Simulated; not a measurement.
**Equation of state of titanium, simple cubic**

Theory: DFT, PBE, plane waves (420 eV) with PAW, scalar-relativistic.

The cell is scaled uniformly from the relaxed one, with fractional coordinates and shape fixed. Energies are extrapolated to zero smearing, pressures are those at the given smearing. Magnetic state: spin not included.

```csv
V (Å³/atom),E − E₀ (meV/atom),P (GPa)
16.284,74.3,12.31
17.024,29.7,7.39
17.764,6.1,3.29
18.504,0.1,-0.12
19.245,8.6,-2.98
19.985,29.3,-5.36
20.725,60.0,-7.34
```

Q: Fit a third-order Birch-Murnaghan equation.

A: V₀ = 18.42 Å³/atom, B₀ = 80 GPa, B₀′ = 3.5.

Time and hardware: 7 timed runs behind this (PBE equation of state) took 1.3 to 2.4 s of wall time each (median 1.7 s), on one thread of Intel Xeon Platinum 8259CL (Skylake/Cascade Lake). Shared hosts; development build.
